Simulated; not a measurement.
TlBr, CsCl type, relaxed with r2SCAN. Space group Pm-3m (No. 221), cubic; a = 3.995 Å in the conventional setting, 31.88 Å³ an atom. Around Tl lie 8 Br at 3.46 Å; around Br lie 8 Tl at 3.46 Å.

The axes x, y and z are those of this cell:
```
Tl Br
1.0
     3.99491    0.00000    0.00000
     0.00000    3.99491    0.00000
     0.00000    0.00000    3.99491
Tl Br
1 1
Cartesian
  0.0000 0.0000 0.0000
  1.9975 1.9975 1.9975
```

Unstrained: With PBE the gap is 1.885 eV and direct, at X. The r2SCAN gap is direct at X: 2.325 eV. With HSE06 the gap is 2.581 eV and direct, at X. Meshes: PBE 6×6×6, r2SCAN 6×6×6, HSE06 4×4×4. Strains are changes of length per length, and xy shears are angles. After each strain the atoms were relaxed again with r2SCAN within the symmetry that the strain leaves, so tilts or polar shifts that break it weren't tested; points keep the names that they have in the unstrained zone. The values are computed, spin-unpolarised, and not measurements.

Problem. One strain changed the r2SCAN stress by xx -0.26, yy -0.26, zz -0.71 GPa (compression positive) and the gap by -0.022 eV (PBE), -0.026 eV (r2SCAN), -0.019 eV (HSE06). Which kind of strain was it, and roughly how large?

Solution. Uniaxial +1.75 % along z, other directions held. The pattern of the stress gives the kind; the size needs the stiffness, so it is an estimate.

Problem. Estimate what uniaxial -5.99 % along x, other directions held does to the gap.

Solution. PBE: the gap goes from 1.885 to 1.425 eV (-0.460 eV); it turns from direct (X) to indirect (X → X [(-1/2, 0, 0)]). r2SCAN: the gap goes from 2.325 to 1.857 eV (-0.468 eV); it turns from direct (X) to indirect (X → X [(-1/2, 0, 0)]). HSE06: the gap goes from 2.581 to 2.067 eV (-0.514 eV); it turns from direct (X) to indirect (X → X [(-1/2, 0, 0)]). The r2SCAN energy rises by 17.3 meV an atom.

Problem. Apply xy shear, engineering strain (angle) -1.35 %. How far does the gap move, against the unstrained cell?

Solution. PBE: the gap goes from 1.885 to 1.883 eV (-0.002 eV). r2SCAN: the gap goes from 2.325 to 2.323 eV (-0.002 eV). HSE06: the gap goes from 2.581 to 2.579 eV (-0.002 eV). The r2SCAN energy rises by 0.2 meV an atom.

Spin-orbit coupling is left out; in compounds of Pb, Bi, Tl or Hg it can lower a gap by up to about 1 eV, split its edges or invert the bands.

The meshes of the hybrids are coarse, so their gaps aren't converged to the digits shown.

Wall time of the runs with 2 atoms in the input: PBE band structure, 1.5 s on 2 threads; PBE single point (3 runs), 3.9 to 5.1 s each on 4 threads; r2SCAN relaxation, 6.1 s on 2 threads; r2SCAN single point (4 runs), 2.3 to 8.4 s each on 2 to 4 threads; PBE relaxation, 8.4 s on 2 threads; HSE06 single point (4 runs), 22 to 89 s each on 2 to 4 threads. The processor wasn't recorded. Launch command of the longest: `dft run input.yaml --threads 4 --pin off --max-ram 3686MiB --backend cpu --events-out ev --progress --plain --runs-dir out`. The times give a sense of scale, and aren't a controlled comparison. The program was a development build.
